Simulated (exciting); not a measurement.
A run of exciting sodium is set up as follows.

input.xml

```xml
<input>
  <title>HgS</title>
  <structure speciespath="./" tshift="false">
    <crystal scale="1">
      <basevect>6.890254483518 0.000000000000 0.000000000000</basevect>
      <basevect>-3.445127251208 5.967135422577 0.000000000000</basevect>
      <basevect>0.000000000000 0.000000000000 11.083212011326</basevect>
    </crystal>
    <species speciesfile="Hg.xml" rmt="2.3">
      <atom coord="0.333333330000 0.666666670000 0.000000000000"/>
    </species>
    <species speciesfile="S.xml" rmt="1.9">
      <atom coord="0.666666670000 0.333333330000 0.500000000000"/>
    </species>
  </structure>
  <groundstate do="fromscratch" ngridk="8 8 5" rgkmax="7.5" gmaxvr="14" lmaxapw="10" lmaxmat="10" lmaxvr="8" xctype="GGA_PBE" stype="Fermi Dirac" swidth="0.00183747" nempty="10" ValenceRelativity="iora*" epsengy="1e-05" epspot="1e-05" maxscl="60" tforce="true" outputlevel="normal"/>
  <properties>
    <chargedensityplot>
      <plot3d>
        <box grid="19 19 30">
          <origin coord="0 0 0"/>
          <point coord="1 0 0"/>
          <point coord="0 1 0"/>
          <point coord="0 0 1"/>
        </box>
      </plot3d>
    </chargedensityplot>
    <elfplot>
      <plot3d>
        <box grid="19 19 30">
          <origin coord="0 0 0"/>
          <point coord="1 0 0"/>
          <point coord="0 1 0"/>
          <point coord="0 0 1"/>
        </box>
      </plot3d>
    </elfplot>
    <exccplot>
      <plot3d>
        <box grid="19 19 30">
          <origin coord="0 0 0"/>
          <point coord="1 0 0"/>
          <point coord="0 1 0"/>
          <point coord="0 0 1"/>
        </box>
      </plot3d>
    </exccplot>
  </properties>
</input>
```

Potentials or basis: all-electron LAPW+lo, shipped species files, valence relativity iora*.

Launch:

```bash
$ OMP_NUM_THREADS=1 exciting_smp
```

Problem. What does it give for the band gap on the k mesh?

Solution. None (metal or under the smearing width).

 The run has no spin-orbit coupling, so splittings on Hg are missing.

The PBE single point behind this (2 atoms in its input) took 4 min on one thread of Arm Neoverse V2. The host was shared, so the time is rough.
